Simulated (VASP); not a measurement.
Set up this calculation in VASP 6.6.1, as the native input.

* Task: relaxation of cell and atoms
* Functional: r2SCAN
* Dispersion: D3(BJ)
* Potentials or basis: VASP PAW PBE potentials, release 64 (Ge_d, Pd)
* Cutoff: 600 eV
* k mesh: 8 × 8 × 8
* Occupations: gaussian, width 0.05 eV
* Spin: no spin polarisation
* Further INCAR settings: ALGO = Normal; EDIFF = 1e-06; IBRION = 2; EDIFFG = -0.01; NSW = 40; ISIF = 3

The structure of GePd lies in POSCAR:

```
GePd
1.0
    3.1716700000      0.0000000000      0.0000000000
    0.0000000000      3.1716700000      0.0000000000
    0.0000000000      0.0000000000      3.1716700000
Ge Pd
1 1
Direct
    0.0000000000      0.0000000000      0.0000000000
    0.5000000000      0.5000000000      0.5000000000
```

The cell was built by a generator and needn't be a form met in nature.

These files were run (other wordings do the same):

INCAR

```
SYSTEM = GePd
ALGO     = Normal         ! electronic algorithm
EDIFF    = 1E-6           ! SCF threshold, eV
EDIFFG   = -0.01          ! ionic threshold
ENCUT    = 600            ! plane-wave cutoff, eV
IBRION   = 2              ! ionic algorithm
ISIF     = 3              ! what is computed and relaxed
ISMEAR   = 0              ! smearing method
IVDW     = 12             ! dispersion correction
LASPH    = .True.         ! aspherical terms in the spheres
LCHARG   = .False.        ! write CHGCAR
LMIXTAU  = .True.       
LREAL    = .False.        ! projectors in reciprocal space
LWAVE    = .False.        ! write WAVECAR
METAGGA  = R2SCAN         ! meta-GGA
NELM     = 60             ! most SCF steps
NSW      = 40             ! ionic steps
PREC     = Accurate       ! precision mode
SIGMA    = 0.05           ! smearing width, eV
VDW_A1   = 0.49484001   
VDW_A2   = 5.73083694   
VDW_S6   = 1.0          
VDW_S8   = 0.78981345
```

KPOINTS

```
k-points
0
Gamma
  8 8 8
  0 0 0
```

Potentials or basis: VASP PAW PBE potentials, release 64 (Ge_d, Pd).

Command:

```sh
$ cat potpaw_PBE.64/Ge_d/POTCAR potpaw_PBE.64/Pd/POTCAR > POTCAR
$ mpirun -np 1 vasp_std > vasp.out
```

It gave:

```json
{
 "Relaxed volume": "15.27 Å³/atom",
 "Relaxed cell": "a = 3.126 Å, b = 3.126 Å, c = 3.126 Å, α = 90.00°, β = 90.00°, γ = 90.00°",
 "Space group after relaxing (to 0.05 Å)": "Pm-3m (No. 221)",
 "Energy gained by relaxing": "13.3 meV/atom",
 "Ionic steps": "3",
 "Pressure after relaxing": "0.0 GPa",
 "Band gap on the k mesh": "none (metal or under the smearing width)",
 "Dispersion energy per atom": "-0.253 eV"
}
```

Caveat: the PAW data sets were made with another functional, which shifts forces and pressure a little; pairwise dispersion overbinds metals, which lowers pressure and volume.

Run time: 3.6 min on 1 thread of Intel(R) Xeon(R) Platinum 8488C (Sapphire Rapids) (shared host), peak memory 0.2 GiB.
